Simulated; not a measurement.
The calculation used an electronic-structure code, DFT PBE, scalar-relativistic, plane waves, PAW. Settings: cutoff 420 eV, Γ-centred meshes spaced at most about 0.3 Å⁻¹, and about 0.25 Å⁻¹ or finer for metals (2π included), Gaussian smearing. No spin polarisation.

These are static total energies at zero pressure.

Compare these two cells of Sn4AsSe, each relaxed at this level.

A.

Space group P3m1 (No. 156). a = 4.150 Å, b = 4.150 Å, c = 10.889 Å, α = 90.00°, β = 90.00°, γ = 120.00°
| atom | site | symmetry | x | y | z |
| --- | --- | --- | --- | --- | --- |
| Sn | 1a | 3m. | 0.0000 | 0.0000 | 0.0051 |
| Sn | 1c | 3m. | 0.6667 | 0.3333 | 0.3072 |
| Sn | 1b | 3m. | 0.3333 | 0.6667 | 0.6409 |
| Sn | 1c | 3m. | 0.6667 | 0.3333 | 0.8215 |
| As | 1b | 3m. | 0.3333 | 0.6667 | 0.1544 |
| Se | 1a | 3m. | 0.0000 | 0.0000 | 0.4759 |

B.

Space group P4mm (No. 99). a = 4.251 Å, b = 4.251 Å, c = 9.004 Å, α = 90.00°, β = 90.00°, γ = 90.00°
```
atom  site  symmetry       x       y       z
  Sn    1b       4mm  0.5000  0.5000  0.3419
  Sn    1a       4mm  0.0000  0.0000  0.6660
  Sn    1b       4mm  0.5000  0.5000  0.9826
  Sn    1a       4mm  0.0000  0.0000  0.0097
  As    1b       4mm  0.5000  0.5000  0.6519
  Se    1a       4mm  0.0000  0.0000  0.3479
```

**Question.** Which arrangement of the elements on these sites is preferred, and by what margin?

**Answer.** B is lower, by 14 meV/atom. The two share one framework of sites and differ in which element sits where. A has space group P3m1 (No. 156), 27.1 Å³/atom and no gap on its mesh; B has space group P4mm (No. 99), 27.1 Å³/atom and no gap. Counting As or Se atoms around Sn (for each partner element, those within 1.25 times its shortest distance or 1.15 times the sum of covalent radii, where it is the nearest in units of that sum or under 1.3; the shortest distance is added where it exceeds 1.18 times the sum of covalent radii; a slash parts the counts of unlike sites), A has Sn 3/3 from 4.3 Å/6 and B has Sn 1/5. Both come from invented guesses. The lowest form computed isn't among them: it has space group Pm (No. 6), 28.1 Å³/atom and lies 9 meV/atom below the best shown.

For metals, differences of a few meV/atom aren't resolved. In P3m1, P4mm an odd number of electrons in the primitive cell allows no gap without spin; a larger cell or a magnetic state could open one. Cells relaxed within their symmetry can be saddle points.
